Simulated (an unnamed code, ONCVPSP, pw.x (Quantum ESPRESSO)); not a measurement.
pw.x on sc Ba: one setting changed

Potential: optimised norm-conserving Vanderbilt (ONCV), ONCVPSP 4.0.1.1 (patched build), PBE; core [Kr] 4d10, reference 5s2 5p6 6s2; waves: 5s+6s: rc 3.10 bohr, ncon 4, nbas 8, qcut 4.1 1/bohr, 3 projectors, debl 2.9 Ha; 5p: rc 2.40 bohr, ncon 4, nbas 7, qcut 4.7 1/bohr, 3 projectors, debl 1.9 Ha; d scattering state at 0.1 Ha: rc 1.84 bohr, ncon 3, nbas 6, qcut 4.1 1/bohr, 2 projectors, debl 3.8 Ha; local part: polynomial inside 1.50 bohr (lpopt 2, dvloc0 -1 Ha); core correction: Teter function, fcfact 4.5, rcfact 1.05. In the d channel the program set the typed energies aside and used 0.050, 3.850 Ha.

The reference run (k-mesh 8³, cutoffs 50/200 Ry, Fermi–Dirac 0.01 Ry, mixing_beta 0.4, conv_thr 1e-9, no spin) gives 0.06 GPa at 62.204 Å³/atom, where all-electron LAPW gives 0.01 GPa. This run, with its own iteration cap, changes electron_maxstep to 2, a wrong or extreme entry chosen on purpose.

```
&control
  calculation='scf', prefix='x', pseudo_dir='./', outdir='./tmp', tstress=.true., disk_io='none'
/
&system
  ibrav=0, nat=1, ntyp=1, ecutwfc=50, ecutrho=200, nbnd=12,
  occupations='smearing', smearing='fd', degauss=0.01
/
&electrons
  conv_thr=1e-09, mixing_beta=0.4, electron_maxstep=2
/
ATOMIC_SPECIES
Ba 1.0 Ba.UPF
CELL_PARAMETERS angstrom
  3.96222777 0.00000000 0.00000000
  0.00000000 3.96222777 0.00000000
  0.00000000 0.00000000 3.96222777
ATOMIC_POSITIONS crystal
Ba 0.0000 0.0000 0.0000
K_POINTS automatic
8 8 8 0 0 0
```

```bash
pw.x < Ba.scf.in > Ba.scf.out
```

**Question.** How does the run end?

**Answer.** It does not reach self-consistency within its iteration cap.

```
Message from routine setup:
     using ibrav=0 with symmetry is DISCOURAGED, use correct ibrav instead
     lattice parameter (alat)  =       7.4875  a.u.
     unit-cell volume          =     419.7734 (a.u.)^3
     number of electrons       =        10.00
     number of Kohn-Sham states=           12
     kinetic-energy cutoff     =      50.0000  Ry
     charge density cutoff     =     200.0000  Ry
     scf convergence threshold =      1.0E-09
     Exchange-correlation= PBE
     number of k points=    35  Fermi-Dirac smearing, width (Ry)=  0.0100
     iteration #  1     ecut=    50.00 Ry     beta= 0.40
     total energy              =     -54.09536496 Ry
     estimated scf accuracy    <       0.00296228 Ry
     iteration #  2     ecut=    50.00 Ry     beta= 0.40
     total energy              =     -54.09563426 Ry
     estimated scf accuracy    <       0.00081657 Ry
     convergence NOT achieved after   2 iterations: stopping
     Message from routine punch:
     Nothing written, as per user request (disk_io='none')
```

The run took about 10 s on one core of a shared host (Neoverse-N1, 64 threads, 124 GiB, load 53).

Quantum ESPRESSO was version 7.5.
